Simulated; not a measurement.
The calculation used an electronic-structure code, DFT PBE, scalar-relativistic, plane waves, PAW. Cutoff 420 eV, Γ-centred meshes of about 0.25 Å⁻¹ or finer for metals and 0.3 Å⁻¹ for insulators (2π included), Gaussian smearing. No spin polarisation.

Relaxed structures of MgZr2N2, with energies over the first row. Coordination counts N atoms around Mg and Zr (those within 1.25 times the shortest such distance or 1.15 times the sum of covalent radii, 1.27 where that leaves under three; the shortest distance is added where it exceeds 1.18 times the sum of covalent radii; a slash parts the counts of unlike sites).

```
#   form                       sites  V (Å³/atom)           coordination  ΔE (meV/atom)
1   P3m1  Mg 1a; Zr 1c, 1b; N 1b, 1a         14.1           Mg 3, Zr 3/6              0
2  P-3m1          Mg 1b; Zr 2d; N 2d         18.5  Mg 6 from 3.8 Å, Zr 4            247
```

A further structure, relaxed alike:

```cif
data_structure
_symmetry_space_group_name_H-M 'P 1'
_symmetry_Int_Tables_number 1
_cell_length_a 7.0514
_cell_length_b 7.0514
_cell_length_c 7.0514
_cell_angle_alpha 153.444
_cell_angle_beta 153.444
_cell_angle_gamma 37.909
_cell_volume 69.97
loop_
_atom_site_label
_atom_site_type_symbol
_atom_site_fract_x
_atom_site_fract_y
_atom_site_fract_z
_atom_site_occupancy
Mg1 Mg 0.00000 0.00000 0.00000 1
Zr1 Zr 0.66757 0.66757 0.00000 1
Zr2 Zr 0.33243 0.33243 0.00000 1
N1 N 0.83436 0.83436 0.00000 1
N2 N 0.16564 0.16564 0.00000 1
```

Question: Place it among the others.

Answer: It is the lowest, 15 meV/atom below row 1, with space group I4/mmm (No. 139) and 14.0 Å³/atom. Counting N atoms around Mg and Zr, this cell has Mg 2, Zr 5 and row 1 has Mg 3, Zr 3/6. Mg has 2 N at 2.21 Å and 8 Zr at 3.20 Å; Zr is surrounded by 5 N at 2.22–2.29 Å, 8 Zr at 3.17–3.24 Å and 4 Mg at 3.20 Å; N has 1 Mg at 2.21 Å and 5 Zr at 2.22–2.29 Å.

For metals, differences of a few meV/atom aren't resolved. Trial moments fell under 0.15 μB along the way in I4/mmm, P3m1 and P-3m1; another start might hold them. With atoms moved at random, row 1 and the further cell came back. Row 2 had no clear such test and can be a saddle point. Some types were kept out of the candidates beforehand, so the set may lack a known form.

Wall-clock times, where recorded: PBE single point (3 runs, 5 atoms), 8.4 to 24 s each on one thread; PBE cell relaxation (3 runs, 5 atoms), 59 s to 2.5 min each on one thread; PBE phonon run, 6.5 min on 3 threads. They ran on Arm Neoverse V1. Launch command of the longest: `dft run input.yaml --threads 3 --pin off --max-ram 7680MiB --backend cpu --events-out ev --progress --plain --runs-dir out`. This isn't a like-for-like benchmark. The hosts were shared, so the times are rough. The program was a development build.
